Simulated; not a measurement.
**Hf$_{4}$Sn$_{3}$Pt$_{4}$Rh: reading a single point**

```xyz
12
Lattice="-3.0618 -0.0432 3.1503 3.1111 -6.3789 3.2861 3.2015 6.3829 3.2037" Properties=species:S:1:pos:R:3 pbc="T T T"
Pt   -0.0061    3.1736    6.2291
Pt    3.0383   -3.1588    3.2432
Pt    0.0379   -0.1577    3.3095
Pt    3.2517   -0.0303    6.3419
Sn    0.0911    0.0492    0.1890
Rh    3.2380   -0.1235    3.3325
Sn    0.0451    3.1356    3.3201
Sn    3.1387    3.1626    6.4284
Hf    1.5630    1.5279    1.6020
Hf    1.7766    1.5511    7.9922
Hf    1.7003    4.8697    4.7865
Hf    1.7326   -1.6084    4.8870
```

Single point with r2SCAN, no spin polarisation. Cutoff 500 eV, PAW datasets, 4×3×3 (shifted by 0, 0.5, 0.5 steps) k mesh, gaussian filling (width 0.0132 eV).

(1) What do density and ELF say about some of the short contacts?

(2) Metal or insulator?

(3) Is the cell too large or too small?

(4) Where is the largest force?

(5) Is it stable against the elements?

Origin: a cell with a point defect, so it need not be a known compound. Caveats: the k mesh is coarse if the cell is a metal; atoms or cell far from equilibrium.

Results:

(1) Sn–Hf at 2.52 Å: least valence density 0.49 e/Å³ and ELF 0.33 there. Pt–Hf at 2.61 Å: least valence density 0.48 e/Å³ and ELF 0.27 there. Rh–Hf at 2.62 Å: least valence density 0.42 e/Å³ and ELF 0.24 there. These are pseudo-fields; inside the PAW spheres they differ from the all-electron ones.

(2) It is a metal, with about 5.8 states/eV a cell as the mean within 0.25 eV of the Fermi level, mostly Hf d (39 %), Sn p (19 %) and Pt d (18 %).

(3) The pressure is 5.7 GPa (compression positive), so with the atoms held at these fractions the cell would first expand; the forces are large, so a full relaxation may end otherwise. The principal stresses 0.6, 6.4, 10.1 GPa differ, so its shape would change too.

(4) The largest is on Hf9: 3.86 eV/Å, components (1.82, 0.04, 3.40). It makes 141° with the line to a nearest neighbour, Sn5 at 2.52 Å, pointing away from it.

(5) -0.22 eV an atom against the elements' usual phases (free molecules for gases, crystals otherwise, with no correction for O₂ or N₂), so it is bound against them; other compounds may still compete. Relaxing would lower it.

Run time: the run behind this (12 atoms in its input) took 4.5 min on 2 threads (processor not recorded). The program was a development build.
